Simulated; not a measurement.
**TiCoH2: reading a single point**

```
CELL_PARAMETERS angstrom
4.64110 0.00000 0.00000
-0.56830 4.59525 0.00000
0.00000 0.00000 2.79472
ATOMIC_POSITIONS crystal
H 0.00000 0.00000 0.00000
Ti 0.27400 0.23100 0.50000
Ti 0.72600 0.76900 0.50000
H 0.50000 0.00000 0.00000
H 0.00000 0.50000 0.50000
H 0.50000 0.50000 0.00000
Co 0.20000 0.73600 0.00000
Co 0.80000 0.26400 0.00000
```

The numbers come from plane-wave PAW DFT: r2SCAN, no spin polarisation, 500 eV, 5×5×8 Γ-centred k points, fermi-dirac occupations (width 0.1 eV). Nothing was relaxed.

Question: What does the stress say?

Answer: The pressure is -1.9 GPa (compression positive), so with the atoms held at these fractions the cell would first shrink; the forces are large, so a full relaxation may end otherwise. The principal stresses -9.9, -1.4, 5.7 GPa differ, so its shape would change too.

Question: Where is the largest force?

Answer: The largest is on Co8 (and as large on other atoms): 1.55 eV/Å, components (-0.47, 1.48, 0.00). It makes 156° with the line to a nearest neighbour, H1 at 1.62 Å, pointing away from it.

Question: Describe some of the short contacts.

Answer: H–Co at 1.62 Å: least valence density 0.66 e/Å³ and ELF 0.28 there. Ti–H at 1.89 Å: least valence density 0.34 e/Å³ and ELF 0.14 there. Both are smooth PAW fields, read partly inside the augmentation spheres.

Question: What is the formation energy?

Answer: -0.24 eV an atom against the elements' usual phases (free molecules for gases, crystals otherwise, with no correction for O₂ or N₂), so it is bound against them; other compounds may still compete. Relaxing would lower it.

Question: Give the Bader charges.

Answer: Bader charges in e: Ti +1.36, Co -0.37, H -0.57 to -0.46. In the mean Ti gives up most and H takes most.

Question: Metal or insulator?

Answer: It is a metal, with about 5.2 states/eV a cell as the mean within 0.25 eV of the Fermi level, mostly Ti d (54 %) and Co d (40 %).

Origin: a known structure type with other elements, at an estimated volume, so it need not be a known compound. Caveats: no spin polarisation, so a magnetic state may lie lower; atoms or cell far from equilibrium.

Time and hardware: the run behind this (8 atoms in its input) took 97 s of wall time on one thread of Intel Xeon Platinum 8488C (Sapphire Rapids). Launch command: `dft run input.yaml --threads 1 --pin off --max-ram 2560MiB --backend cpu --events-out ev --progress --plain --runs-dir out`. The host was shared, and the program was a development build.
